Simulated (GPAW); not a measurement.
# NdCoO3 (Pm-3m) in GPAW: single point with PBE+U

Aim: the single point of NdCoO3 with PBE+U.

Program: GPAW 26.7.0. These are calculated values, not measurements. Logs are shortened: lines on timing, memory, paths and dates and some standing lists are left out, and cuts for length are marked. The log counts tension as positive stress, the text compression.

### Step 1. The structure

It takes space group Pm-3m (No. 221, cubic). Conventional cell: a = 3.770 Å, b = 3.770 Å, c = 3.770 Å, α = 90.00°, β = 90.00°, γ = 90.00°. Nd (site symmetry m-3m) has 12 O at 2.67 Å as nearest neighbours. Around Co (site symmetry m-3m) lie 6 O at 1.88 Å. O (site symmetry 4/mmm) is surrounded by 2 Co at 1.88 Å.

Measurements of this composition are mostly on another form, of space group No. 62.

### Step 2. Single point, PBE+U, collinear spin, zero start

Contents of run.py:

```python
from ase import Atoms
from ase.dft.bandgap import bandgap
from ase.io import write
from ase.units import Bohr, GPa
from gpaw import GPAW, PW
from gpaw.elf import elf_from_dft_calculation

atoms = Atoms(['Nd', 'Co', 'O', 'O', 'O'],
              cell=[[3.76999688, 0.0, 0.0],
                    [0.0, 3.76999688, 0.0],
                    [0.0, 0.0, 3.76999688]],
              scaled_positions=[[0.0, 0.0, 0.0],
                                [0.5, 0.5, 0.5],
                                [0.0, 0.5, 0.5],
                                [0.5, 0.5, 0.0],
                                [0.5, 0.0, 0.5]],
              pbc=True)
atoms.set_initial_magnetic_moments([0.0, 0.0, 0.0, 0.0, 0.0])

calc = GPAW(mode=PW(800),
            xc='PBE',
            kpts={'size': (5, 5, 5), 'gamma': True},
            occupations={'name': 'methfessel-paxton', 'order': 0, 'width': 0.05},
            setups={'Co': ':d,2.0', 'Nd': ':f,2.0'},
            spinpol=True,
            nbands=41,
            convergence={'density': 1e-05, 'energy': 1e-05},
            maxiter=150,
            txt='gpaw.txt')
atoms.calc = calc
energy = atoms.get_potential_energy()
forces = atoms.get_forces()
stress = atoms.get_stress()
calc.write('gs.gpw')
write('result.traj', atoms)
print(f'Energy: {energy:.6f} eV')
print('Forces (eV/A):')
print(forces.round(4))
print('Stress (GPa):', (stress / GPa).round(3))
print('Moments:', calc.get_magnetic_moments().round(3))
print('Fermi level:', round(calc.get_fermi_level(), 4), 'eV')
print(f'Gap: {bandgap(calc)[0]:.4f} eV, direct: {bandgap(calc, direct=True)[0]:.4f} eV')

# fields on the real-space grid
write('density.cube', atoms, data=calc.get_pseudo_density() * Bohr**3)
write('potential.cube', atoms, data=calc.get_electrostatic_potential())
write('spin.cube', atoms, data=(calc.get_pseudo_density(spin=0) - calc.get_pseudo_density(spin=1)) * Bohr**3)
write('elf.cube', atoms, data=elf_from_dft_calculation(calc).data)
```

Potentials or basis: GPAW PAW data sets (gpaw-data 1.2.1), pw.

Launch:

```console
$ OMP_NUM_THREADS=1 python run.py
```

gpaw.txt:

```text
__  _  _
 | _ |_)|_||  |
 |__||  | ||/\| - 26.7.0

Input parameters:
  mode=PW(ecut=800.0),
  convergence={'density': 1e-05, 'energy': 1e-05},
  kpts=MonkhorstPack(size=(5, 5, 5), gamma=True),
  maxiter=150,
  nbands=41,
  occupations=Occupations(name='methfessel-paxton', order=0, width=0.05),
  setups={'Co': ':d,2.0', 'Nd': ':f,2.0'},
  spinpol=True,
  xc=XC(name='PBE')

Diagonalizing LCAO Hamiltonian
Converting LCAO to pw mode
   .--------.
  /|        |
 * |        |
 |O|   Co   |
 | |        |
 | .-O------.
 |/    O   /
 Nd-------*

Atoms  # Å, Bohr magnetons
|   | symbol |        x |        y |        z |    initial magnetic moments |
|---|--------|----------|----------|----------|-----------------------------|
| 0 |     Nd | 0.000000 | 0.000000 | 0.000000 | ( 0.0000,  0.0000,  0.0000) |
| 1 |     Co | 1.884998 | 1.884998 | 1.884998 | ( 0.0000,  0.0000,  0.0000) |
| 2 |      O | 0.000000 | 1.884998 | 1.884998 | ( 0.0000,  0.0000,  0.0000) |
| 3 |      O | 1.884998 | 1.884998 | 0.000000 | ( 0.0000,  0.0000,  0.0000) |
| 4 |      O | 1.884998 | 0.000000 | 1.884998 | ( 0.0000,  0.0000,  0.0000) |

Unit cell  # Å
| periodic |        x |        y |        z |  lengths |    angles |
|----------|----------|----------|----------|----------|-----------|
|      yes | 3.769997 | 0.000000 | 0.000000 | 3.769997 | 90.000000 |
|      yes | 0.000000 | 3.769997 | 0.000000 | 3.769997 | 90.000000 |
|      yes | 0.000000 | 0.000000 | 3.769997 | 3.769997 | 90.000000 |

Number of symmetries: 48
Symmetry operations  # r_c * U_cc + t_c -> r_c
|    | kind |            matrix            |
|----|------|------------------------------|
|  0 |  E   |  1, 0, 0,  0, 1, 0,  0, 0, 1 |
|  1 |  σ   |  1, 0, 0,  0, 1, 0,  0, 0,-1 |
|  2 |  σ   |  1, 0, 0,  0, 0, 1,  0, 1, 0 |
|  3 |  C4  |  1, 0, 0,  0, 0, 1,  0,-1, 0 |
|  4 |  C4  |  1, 0, 0,  0, 0,-1,  0, 1, 0 |
|  5 |  σ   |  1, 0, 0,  0, 0,-1,  0,-1, 0 |
|  6 |  σ   |  1, 0, 0,  0,-1, 0,  0, 0, 1 |
|  7 |  C2  |  1, 0, 0,  0,-1, 0,  0, 0,-1 |
|  8 |  σ   |  0, 1, 0,  1, 0, 0,  0, 0, 1 |
|  9 |  C2  |  0, 1, 0,  1, 0, 0,  0, 0,-1 |
| 10 |  C3  |  0, 1, 0,  0, 0, 1,  1, 0, 0 |
| 11 |  S6  |  0, 1, 0,  0, 0, 1, -1, 0, 0 |
| 12 |  S6  |  0, 1, 0,  0, 0,-1,  1, 0, 0 |
| 13 |  C3  |  0, 1, 0,  0, 0,-1, -1, 0, 0 |
| 14 |  C4  |  0, 1, 0, -1, 0, 0,  0, 0, 1 |
| 15 |  S4  |  0, 1, 0, -1, 0, 0,  0, 0,-1 |
| 16 |  C3  |  0, 0, 1,  1, 0, 0,  0, 1, 0 |
| 17 |  S6  |  0, 0, 1,  1, 0, 0,  0,-1, 0 |
| 18 |  σ   |  0, 0, 1,  0, 1, 0,  1, 0, 0 |
| 19 |  C4  |  0, 0, 1,  0, 1, 0, -1, 0, 0 |
| 20 |  C2  |  0, 0, 1,  0,-1, 0,  1, 0, 0 |
| 21 |  S4  |  0, 0, 1,  0,-1, 0, -1, 0, 0 |
| 22 |  S6  |  0, 0, 1, -1, 0, 0,  0, 1, 0 |
| 23 |  C3  |  0, 0, 1, -1, 0, 0,  0,-1, 0 |
| 24 |  S6  |  0, 0,-1,  1, 0, 0,  0, 1, 0 |
| 25 |  C3  |  0, 0,-1,  1, 0, 0,  0,-1, 0 |
| 26 |  C4  |  0, 0,-1,  0, 1, 0,  1, 0, 0 |
[... 182 lines left out ...]
- Maximum integral of absolute [eigenst]ate change: 4e-08 eV^2 / valence electron
maximum number of iterations: 150

SCF iterations
|iter     | |      energy | eigst |  dens |  magmom |
|---------|-|-------------|-------|-------|---------|
|iter:   1| |  -60.702983 | +0.20 |       |  +0.0000|
|iter:   2| |  -42.918088 | -1.14 | -0.64 |  -0.0000|
|iter:   3| | -376.447274 | +0.86 | -0.71 |  +0.0000|
|iter:   4| |  -57.916604 | +0.17 | -0.07 |  +0.0000|
|iter:   5| |  -36.068745 | -1.10 | -0.49 |  +0.0000|
|iter:   6| |  -35.947742 | -2.03 | -0.75 |  +0.0000|
|iter:   7| |  -34.819427 | -1.46 | -0.76 |  +0.0000|
|iter:   8| |  -38.683979 | -2.00 | -1.23 |  +0.0000|
|iter:   9| |  -39.849618 | -2.78 | -0.62 |  +0.0000|
|iter:  10| |  -38.661106 | -3.80 | -0.57 |  +0.0000|
|iter:  11| |  -57.801142 | -0.60 | -0.62 |  +0.0000|
[... 6 lines left out ...]
|iter:  18| |  -34.827504 | -2.55 | -1.53 |  -0.0000|
|iter:  19| |  -34.900739 | -3.99 | -2.40 |  -0.0000|
|iter:  20| |  -34.882433 | -4.06 | -1.83 |  -0.0000|
|iter:  21| |  -34.844499 | -3.42 | -1.89 |  -0.0000|
|iter:  22| |  -34.842389 | -4.67 | -2.55 |  -0.0002|
|iter:  23| |  -34.842012 | -5.13 | -3.00 |  -0.0014|
|iter:  24| |  -34.844284 | -5.42 | -2.59 |  -0.0135|
|iter:  25| |  -34.916676 | -4.68 | -2.14 |  -0.1022|
|iter:  26| |  -34.842629 | -4.82 | -1.34 |  -0.0023|
|iter:  27| |  -34.842951 | -6.24 | -2.84 |  -0.0050|
|iter:  28| |  -34.842883c| -7.60c| -2.62 |  -0.0034|
|iter:  29| |  -34.842744c| -7.18 | -2.77 |  -0.0000|
|iter:  30| |  -34.842753c| -7.79c| -3.74 |  -0.0002|
|iter:  31| |  -34.842750c| -7.49c| -4.17 |  -0.0001|
|iter:  32| |  -34.842761c| -8.21c| -4.40 |  +0.0002|
|iter:  33| |  -34.842754c| -7.82c| -3.82 |  +0.0001|
|iter:  34| |  -34.842751c| -8.10c| -4.67 |  +0.0001|
|iter:  35| |  -34.842750c| -8.73c| -5.00 |  +0.0002|
|iter:  36| |  -34.842749c| -8.38c| -5.00c|  +0.0003|

Converged in 36 steps
Energy contributions relative to reference atoms: (reference = -305906.161336)

Energy contributions:
  Kinetic:         -30.860779
  Coulomb:          20.556878
  Zero:              3.226106
  External:          0.000000
  Xc:              -27.746280
  Entropy:          -0.037349
  Spinorbit:         0.000000
  ----------------------------
  Free energy:     -34.861424
  Extrapolated:    -34.842749

dipole moment: (-33.976063, -33.976063, -33.976063)  # |e|*Ang

Total magnetic moment: (0.000000, 0.000000, 0.000291)

Local magnetic moments
|        x |        y |         z |
|----------|----------|-----------|
| 0.000000 | 0.000000 |  0.000007 |  # Nd   0
| 0.000000 | 0.000000 |  0.000303 |  # Co   1
| 0.000000 | 0.000000 | -0.000008 |  # O    2
| 0.000000 | 0.000000 | -0.000008 |  # O    3
| 0.000000 | 0.000000 | -0.000008 |  # O    4

Fermi level: 10.853
Eigenvalues  # (at kpt = [0.000, 0.000, 0.000])
| band index |      eig [eV] | occ [0-1] |      eig [eV] | occ [0-1] |
|------------|---------------|-----------|---------------|-----------|
|          0 |       -26.322 |     1.000 |       -26.322 |     1.000 |
|        ... |               |           |               |           |
|         13 |         8.180 |     1.000 |         8.180 |     1.000 |
|         14 |         8.180 |     1.000 |         8.180 |     1.000 |
|         15 |         8.180 |     1.000 |         8.180 |     1.000 |
|         16 |         9.049 |     1.000 |         9.049 |     1.000 |
|         17 |         9.049 |     1.000 |         9.049 |     1.000 |
|         18 |         9.049 |     1.000 |         9.049 |     1.000 |
[... 8 lines left out ...]
|         27 |        11.687 |     0.000 |        11.687 |     0.000 |
|         28 |        12.972 |     0.000 |        12.972 |     0.000 |
|        ... |               |           |               |           |
|         40 |        29.807 |     0.000 |        29.807 |     0.000 |

No gap
No difference between direct/indirect transitions

Forces  # eV/Ang
|        x |        y |        z |
|----------|----------|----------|
|  0.00000 |  0.00000 |  0.00000 |  # Nd   0
|  0.00000 |  0.00000 |  0.00000 |  # Co   1
| -0.00000 |  0.00000 |  0.00000 |  # O    2
|  0.00000 |  0.00000 | -0.00000 |  # O    3
|  0.00000 | -0.00000 |  0.00000 |  # O    4

Stress tensor  # eV/Ang^3
|        x |        y |        z |
|----------|----------|----------|
| 0.007378 | 0.000000 | 0.000000 |
| 0.000000 | 0.007378 | 0.000000 |
| 0.000000 | 0.000000 | 0.007378 |

# Writing to gs.gpw (mode='')
```

stdout:

```text
Energy: -34.842749 eV
Forces (eV/A):
[[ 0.  0.  0.]
 [ 0.  0.  0.]
 [-0.  0.  0.]
 [ 0.  0. -0.]
 [ 0. -0.  0.]]
Stress (GPa): [1.182 1.182 1.182 0.    0.    0.   ]
Moments: [ 0.  0. -0. -0. -0.]
Fermi level: 10.8534 eV
Gap: 0.0000 eV, direct: 0.0000 eV
```

It took 2 min on 1 thread of Arm Neoverse V2, shared host; peak memory 0.26 GiB.

Results:

```yaml
Free_energy: -34.8614 eV
Pressure: -1.2 GPa
Band_gap_on_the_k_mesh: none (metal or under the smearing width)
Net_moment: 0.00 μB per cell
```

Levels at points of the mesh, in eV from the Fermi level:
Spin up:
```
           k point  band 17  band 18  band 19  band 20  band 21  band 22  band 23  band 24
(0.00, 0.00, 0.00)    -1.80    -1.80    -1.80    -0.03    -0.03     0.15     0.15     0.15
```
Spin down:
```
           k point  band 17  band 18  band 19  band 20  band 21  band 22  band 23  band 24
(0.00, 0.00, 0.00)    -1.80    -1.80    -1.80    -0.03    -0.03     0.15     0.15     0.15
```

Caveat: one-centre terms of the f shell are cut off; the magnetic or orbital state may not be the lowest; the run has no moments, though such compounds are often magnetic; a magnetic state may lie lower; spin-orbit coupling is left out, which moves the levels of the heavy elements.
